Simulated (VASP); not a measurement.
Runs of VASP 6.6.1 on C3OH4. The cell holds a molecule in a box, 8 atoms: a = 14.309 Å, b = 14.809 Å, c = 15.309 Å, α = 90.00°, β = 90.00°, γ = 90.00°. 

```tsv
level	potentials or basis	grid for exact exchange (PRECFOCK)	screening parameter	gap on the mesh (eV)	largest force (eV/Å)
rev-vdW-DF2	VASP PAW PBE potentials, release 64 (C, O, H)	-	-	2.94	0.11
HSE06+D3(BJ)	VASP PAW PBE potentials, release 64 (C, O, H)	Fast	0.2 1/A	4.80	(c)
PBEsol	VASP PAW PBE potentials, release 64 (C, O, H)	-	-	(a)	0.26
RPBE+D3(BJ)	VASP PAW PBE potentials, release 64 (C, O, H)	-	-	2.95	(b)
RPBE	VASP PAW PBE potentials, release 64 (C, O, H)	-	-	2.95	0.40
LDA	VASP PAW LDA potentials, release 64 (C, O, H)	-	-	2.79	0.79
optB86b-vdW	VASP PAW PBE potentials, release 64 (C, O, H)	-	-	2.94	0.08
```

Alike in all rows: task single point; no spin polarisation; cell as given; k mesh 1 × 1 × 1; cutoff (eV) 400; smearing gaussian 0.01 eV.

**Question.** Estimate the missing entries.

**Answer.** (a) 2.85; (b) 0.33; (c) 1.17.

Caveats: the standard files for N, O and F lose accuracy on very short bonds; the PAW data sets were made with another functional, which shifts forces and pressure a little (some runs).

Runs at the PBE level aren't shown here.

Time and hardware: 7 timed runs behind this (inputs of 8 atoms) took 30 s to 8.7 min of wall time each (median 52 s), on 4 MPI ranks of Intel Xeon Platinum 8488C (Sapphire Rapids). Of these: LDA single point, 30 s; RPBE single point, 52 s; HSE06+D3(BJ) single point, 99 s; optB86b-vdW single point, 8.7 min. This isn't a like-for-like benchmark. The hosts were shared with other jobs.
